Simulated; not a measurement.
**Trial structures of ZnWO4**

ZnWO4 was placed in 6 structures, borrowed from other compounds or built from prototypes, and relaxed with PBEsol and then r2SCAN+rVV10, symmetry kept. Energies are static, from a final single point; gaps are the least over its mesh and special points. All cells are spin-unpolarised, without nuclear motion, and some may be hypothetical.

```json
{"start": "VBO4 type (No. 82)", "ends in": "F-43m", "volume (Å³/atom)": "25.59", "energy, r2SCAN+rVV10 (meV/atom)": "34", "gap, r2SCAN+rVV10 (eV)": "5.54", "shaken (PBEsol)": "returns (6 atoms)"}
{"start": "BPO4 type (No. 82)", "ends in": "F-43m", "volume (Å³/atom)": "25.60", "energy, r2SCAN+rVV10 (meV/atom)": "34", "gap, r2SCAN+rVV10 (eV)": "5.54", "shaken (PBEsol)": "returns (6 atoms)"}
{"start": "NdInCu4 type (No. 216)", "ends in": "F-43m", "volume (Å³/atom)": "9.41", "energy, r2SCAN+rVV10 (meV/atom)": "3225", "gap, r2SCAN+rVV10 (eV)": "metal", "shaken (PBEsol)": "falls 2932 meV"}
{"start": "AlSbO4 type (No. 65)", "ends in": "Cmmm", "volume (Å³/atom)": "11.04", "energy, r2SCAN+rVV10 (meV/atom)": "0", "gap, r2SCAN+rVV10 (eV)": "1.31", "shaken (PBEsol)": "falls 17 meV"}
{"start": "BaSrI4 type (No. 166)", "ends in": "R-3m", "volume (Å³/atom)": "10.03", "energy, r2SCAN+rVV10 (meV/atom)": "210", "gap, r2SCAN+rVV10 (eV)": "2.25", "shaken (PBEsol)": "falls 22 meV"}
{"start": "NaHoF4 type (No. 123)", "ends in": "P4/mmm", "volume (Å³/atom)": "9.59", "energy, r2SCAN+rVV10 (meV/atom)": "381", "gap, r2SCAN+rVV10 (eV)": "metal", "shaken (PBEsol)": "falls 299 meV"}
```
Energies count from the lowest cell; the last column tells what a randomly displaced small cell does when relaxed without symmetry, which tests only the distortions that fit it.

Of the symmetric cells the lowest is the one started from AlSbO4 type (No. 65), which ends in Cmmm (No. 65), 34 meV an atom below the next (BPO4 type (No. 82)). PBEsol's relaxations put the cell from BPO4 type (No. 82) lowest instead. Other structures, not tried here, could lie lower.

The start from VBO4 type (No. 82) relaxes into the same structure as BPO4 type (No. 82). The falls are PBEsol's, in meV an atom on the shaken cell's own mesh; a cell that falls isn't a minimum, and its place in the table may change once it distorts.

The cells in order of energy (the first three):
- AlSbO4 type (No. 65): Cmmm, 11.04 Å³ an atom. Zn has 6 O at 2.02–2.18 Å; W has 6 O at 1.86–1.95 Å and 2 W at 2.99 Å; O has 1 W at 1.86 Å and 2 Zn at 2.02 Å; O has 2 W at 1.95 Å and 1 Zn at 2.18 Å.
- BPO4 type (No. 82): F-43m, 25.60 Å³ an atom. Zn is surrounded by 4 O at 1.91 Å; W is surrounded by 4 O at 1.77 Å; O is surrounded by 1 W at 1.77 Å and 1 Zn at 1.91 Å.
- BaSrI4 type (No. 166): R-3m, 10.03 Å³ an atom. Zn is surrounded by 8 O at 2.22–2.50 Å; W is surrounded by 8 O at 1.90–2.06 Å; O is surrounded by 1 W at 1.90 Å and 3 Zn at 2.22 Å; O is surrounded by 3 W at 2.06 Å and 3 O at 2.12 Å and 1 Zn at 2.50 Å.

The lowest symmetric cell:
```xyz
6
Lattice="3.2237 -3.4403 0.0000 3.2237 3.4403 0.0000 0.0000 0.0000 2.9857" Properties=species:S:1:pos:R:3 pbc="T T T"
Zn    3.2237    0.0000    1.4929
W     0.0000    0.0000    0.0000
O     4.5845    0.0000    0.0000
O     3.2237   -2.1797    1.4929
O     3.2237    2.1797    1.4929
O     1.8628    0.0000    0.0000
```

No spin-orbit coupling is included; it can move band edges with weight on the heavy atoms by tenths of an eV.

Wall-clock times with 6 atoms in the input: r2SCAN+rVV10 single point (6 runs), 11 to 26 s each; r2SCAN+rVV10 relaxation (6 runs), 17 to 63 s each; PBEsol relaxation (12 runs), 10 s to 11 min each. They ran on 2 threads of various AMD EPYC, Arm Neoverse and Intel Xeon processors. Launch command: `dft run input.yaml --threads 2 --pin off --max-ram 2211MiB --backend cpu --events-out ev --progress --plain --runs-dir out`. This isn't a like-for-like benchmark. The hosts were shared with other jobs. The program was a development build.
